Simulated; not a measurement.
All numbers below come from DFT PBE, scalar-relativistic, plane waves, PAW. Settings: cutoff 420 eV, Γ-centred meshes spaced at most about 0.3 Å⁻¹ (2π included), Gaussian smearing. No spin polarisation.

These are static total energies at zero pressure.

Two relaxed structures of AlGaN2:

A.

```
CELL_PARAMETERS angstrom
3.17394 0.00000 0.00000
0.00000 5.48770 0.00000
0.00000 0.00000 5.14211
ATOMIC_POSITIONS crystal
Al 0.00000 0.83426 0.50061
Al 0.00000 0.16574 0.00061
Ga 0.50000 0.33153 0.50117
Ga 0.50000 0.66848 0.00117
N 0.00000 0.15896 0.37170
N 0.50000 0.67387 0.38651
N 0.00000 0.84104 0.87170
N 0.50000 0.32613 0.88651
```

B.

```
CELL_PARAMETERS angstrom
3.16850 0.00000 0.00000
0.00000 3.16850 0.00000
0.00000 0.00000 4.46281
ATOMIC_POSITIONS crystal
Al 0.00000 0.00000 0.00000
Ga 0.50000 0.50000 0.50000
N 0.50000 0.00000 0.76173
N 0.00000 0.50000 0.23827
```

**Question.** Which form is favoured at zero pressure, and by what margin per atom?

**Answer.** A is lower, by 11 meV/atom. A has Al and Ga ordered on wurtzite sites, space group Pmc2_1 (No. 26), 11.2 Å³/atom and a gap of 2.84 eV on its mesh; B has Al and Ga ordered on zinc blende sites, space group P-4m2 (No. 115), 11.2 Å³/atom and a gap of 2.64 eV. In A, around Al lie 4 N at 1.90–1.91 Å; Ga is surrounded by 4 N at 1.96–1.98 Å; N on its first site is surrounded by 2 Al at 1.90–1.91 Å and 2 Ga at 1.96 Å; 1 more site not described. In B, around Al lie 4 N at 1.91 Å; Ga is surrounded by 4 N at 1.97 Å; N is surrounded by 2 Al at 1.91 Å and 2 Ga at 1.97 Å. Origin: A, invented; B, reached from a Materials Project cell, among other starts.

Kohn–Sham gaps at this level usually fall short of measured ones. Cells relaxed within their symmetry can be saddle points.
